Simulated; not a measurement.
# rocksalt-structured PrBi

Method: PBE with spin–orbit coupling; two-component spinors; PAW, 420 eV, Γ-centred 10×10×10 mesh, 0.05 eV Gaussian smearing. The datasets are the program's generated set soft_2.

```
Pr Bi
1.0
     0.00000    3.28075    3.28075
     3.28075    0.00000    3.28075
     3.28075    3.28075    0.00000
Pr Bi
1 1
Direct
  0.50000 0.50000 0.50000
  0.00000 0.00000 0.00000
```

The compound is reported in the structure type of the start.

Magnetic state: ferromagnetic, site spin moments Pr 1.85 μB, along [001] (Cartesian), which lowers the symmetry.

Cell and atoms are those of this level's equilibrium.

The electronic state has lower symmetry than the lattice and leaves a non-hydrostatic stress of up to 0.2 GPa in this cell.

Path: Γ–X–U | K–Γ–L–W–X, with Γ = (0.000, 0.000, 0.000), X = (0.500, 0.000, 0.500), U = (0.625, 0.250, 0.625), K = (0.375, 0.375, 0.750), L = (0.500, 0.500, 0.500), W = (0.500, 0.250, 0.750) in reciprocal vectors of the calculation's cell.

Question: Is it a metal or an insulator, and if it has a gap, where are the band edges on this path?

Answer: A metal: bands cross the Fermi level.

Bands as a text map, energy in eV from the Fermi level (dashes), each leg drawn with the same width:
```
  5.57 |   *   *          **********        ***      **         *     
  5.14 |        *        **   *  * **      ** *       **        **    
  4.71 |  *     *********  ***      *     ** ***     ****        *****
  4.29 |  *   *****************     **    * *  **  *******************
  3.86 |    **********************   *   ***    **** *****************
  3.43 | * * ***    **************** ** ***     ********************* 
  3.00 |**************        ******* ****   ******************  *****
  2.57 |********              ******************   ************       
  2.14 |**************************************************************
  1.71 |**************************************************************
  1.29 |**************************************************************
  0.86 |**************************************************************
  0.43 |*************************** **********************************
  0.00 |**************************************************************
 -0.43 |*******************        **********                    *****
 -0.86 |    ***********  ****** *****      * ***     ****     *** ****
 -1.29 |***           ******   * *** *****  **  *******************   
 -1.71 |  **               *******  **    *   ************            
 -2.14 |    *   ***********        **      *                   *******
 -2.57 |     ****         *****   **        **          *******       
 -3.00 |                       ***           **      ***              
 -3.43 |                                       *******                
 -3.86 |                                                              
 -4.29 |                                                              
 -4.71 |                                                              
 -5.14 |                                                              
 -5.57 |                                                              
 -6.00 |                                                              
        Γ         X         UK         Γ         L         W         X
```

Formal charges Pr³⁺, Bi³⁻ leave Pr³⁺ with an open 4f² shell. Nothing in this functional splits the part-filled shell enough, so f states lie at the Fermi level. Apart from the f shell, rare-earth antimonides and bismuthides of this kind are mostly semimetals, since the Pr 5d band overlaps the anion's p band.

Without a U the open 4f shell is pinned at the Fermi level, an artefact: in the real crystal it splits into occupied and empty levels away from it, and its large orbital moment is underestimated. Site moments are of spin, integrated over Gaussian weights of 0.5 Å, which gives about a tenth less on f atoms than spheres do. In Pr and Tm monopnictides the crystal field often leaves a singlet without magnetic order, which this picture can't give. No antiparallel order was tried.

The open shells may stand above their lowest state, and forces and pressures are less sure for it.

On the Pr 4f shell the spin moment is 2.05 μB and the orbital moment 1.24 μB, opposed to it, 0.81 μB net (projected on atomic orbitals, along the moments' axis).

Time and hardware: the run behind this (2 atoms in its input, 3 SCF iterations) needed 72 s on 4 threads of AMD EPYC 7R43 (Zen 3), with a peak memory of 1.8 GiB. Command: `dft run input.yaml --threads 4 --pin off --max-ram 7168MiB --backend cpu --events-out ev --progress --plain --runs-dir out`. The host was shared with other jobs. The program was a development build.
